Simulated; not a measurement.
**SrHI, a known structure type with other elements, at an estimated volume**

```
Sr H I
1.0
     4.23487    0.06305    0.00129
     0.06305    4.19945   -0.03974
     0.00249   -0.07683    8.24006
Sr H I
2 2 2
Direct
  0.02287 0.49989 0.19263
  0.48320 0.96299 0.83456
  0.01581 0.00307 0.01804
  0.50472 0.43426 0.02549
  0.07824 0.49589 0.68427
  0.48794 0.96007 0.28683
```

The numbers come from plane-wave PAW DFT: r2SCAN, no spin polarisation, 500 eV, 4×4×3 (shifted by 0, 0, 0.5 steps) k points, fermi-dirac occupations (width 0.0241 eV). Nothing was relaxed.

Question: Is the cell too large or too small?

Answer: The pressure is 6.9 GPa (compression positive), so with the atoms held at these fractions the cell would first expand; the forces are large, so a full relaxation may end otherwise. The principal stresses 1.9, 8.4, 10.4 GPa differ, so its shape would change too.

Question: Where is the largest force?

Answer: The largest is on Sr2: 2.57 eV/Å, components (1.59, 0.67, 1.90). It makes 92° with the line to a nearest neighbour, H3 at 2.49 Å.

Question: What is the band gap?

Answer: The gap on the k mesh is 2.95 eV; the mesh may miss the band edges, so the true gap of this level can be smaller.

Question: Is it stable against the elements?

Answer: -1.11 eV an atom against the elements' usual phases (free molecules for gases, crystals otherwise, with no correction for O₂ or N₂), so it is bound against them; other compounds may still compete. Relaxing would lower it.

Origin: a known structure type with other elements, at an estimated volume, so it need not be a known compound. Caveats: an odd or shifted mesh can miss the band edges, so this level's true gap may be smaller; no spin-orbit coupling, which can shift this gap by tenths of an eV; atoms or cell far from equilibrium.

Cost: the run behind this (6 atoms in its input) took 66 s (wall time) on one thread (processor not recorded). The program was a development build.
